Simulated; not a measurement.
Method: DFT PBE, scalar-relativistic, plane waves, PAW. All cells share a 420 eV cutoff and Γ-centred k meshes spaced at most about 0.3 Å⁻¹ (about 0.25 or finer for metals, 2π included). No spin polarisation.

These are static total energies at zero pressure.

Problem. Which of these relaxed structures of RbIr₃ is the lowest in energy?
A.

```
Rb Ir
1.0
    -2.71346    2.71346    2.71346
     2.71346   -2.71346    2.71346
     2.71346    2.71346   -2.71346
Rb Ir
1 3
Direct
  0.00000 0.00000 0.00000
  0.00000 0.50000 0.50000
  0.50000 0.00000 0.50000
  0.50000 0.50000 0.00000
```

B.

```
Rb Ir
1.0
     0.00000    3.28912    3.28912
     3.28912    0.00000    3.28912
     3.28912    3.28912    0.00000
Rb Ir
1 3
Direct
  0.00000 0.00000 0.00000
  0.50000 0.50000 0.50000
  0.25000 0.25000 0.25000
  0.75000 0.75000 0.75000
```

Solution. B. The other, A, lies 0.40 eV/atom higher. Forms: B BiF3 (D0_3) type, Fm-3m; A Im-3m. Counting all near atoms (those within 1.25 times the shortest distance at each site; a plus sign parts nearer from farther groups): B has Rb 8+6, Ir 8+6; A has Rb 6, Ir 6. Both come from invented guesses. The lowest form computed isn't among them: it has space group P6_3/mmc (No. 194), 29.6 Å³/atom and lies 0.49 eV/atom below the best shown. Even the lowest of the cells shown lies +1.63 eV/atom against the elements.

These runs have no spin–orbit coupling, which can matter for Ir. Cells relaxed within their symmetry can be saddle points. Some candidate types were left out of the draw beforehand, so a known form may be missing.
